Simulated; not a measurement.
Theory: DFT PBE, scalar-relativistic, plane waves, PAW. All cells share a 420 eV cutoff and Γ-centred k meshes spaced at most about 0.3 Å⁻¹ (about 0.25 or finer for metals, 2π included). No spin polarisation.

Temperature and zero-point effects are left out.

Compare these two cells of Ga₂GeTeSe, each relaxed at this level.

A. Space group Cmmm (No. 65), orthorhombic, a = 5.568 Å, b = 11.536 Å, c = 5.593 Å. Around Ga lie 1 Se at 2.72 Å, 2 Ga at 2.80 Å and 1 Te at 3.04 Å; around Ge lie 2 Te at 2.80 Å; Te has 2 Se at 2.78 Å, 2 Ge at 2.80 Å and 2 Ga at 3.04 Å; Se is surrounded by 2 Ga at 2.72 Å and 2 Te at 2.78 Å.

B. Space group Cmmm (No. 65), orthorhombic, a = 5.357 Å, b = 10.756 Å, c = 5.578 Å. Around Ga lie 1 Ge at 2.66 Å, 2 Ga at 2.68 Å and 1 Se at 2.72 Å; around Ge lie 2 Ga at 2.66 Å and 2 Se at 2.68 Å; Te has 2 Se at 2.79 Å; Se is surrounded by 2 Ge at 2.68 Å, 2 Ga at 2.72 Å and 2 Te at 2.79 Å.

Task: Which arrangement of the elements on these sites is preferred, and by what margin?

Result: B is lower, by 110 meV/atom. The two share one framework of sites and differ in which element sits where. A has space group Cmmm (No. 65), 35.9 Å³/atom and no gap on its mesh; B has space group Cmmm (No. 65), 32.1 Å³/atom and no gap. The shortest distance is 2.72 Å (Ga–Se) in A and 2.66 Å (Ga–Ge) in B. The denser one is the lower, and pressure would at first widen the difference. Even the lower one lies +0.35 eV/atom against the reference forms of the elements (uncorrected), so neither is stable at this level. Both come from invented guesses. The lowest form computed isn't among them: it has space group P4mm (No. 99), 24.6 Å³/atom and lies 0.38 eV/atom below the best shown.

Spin–orbit coupling, which can matter for Te, is left out.
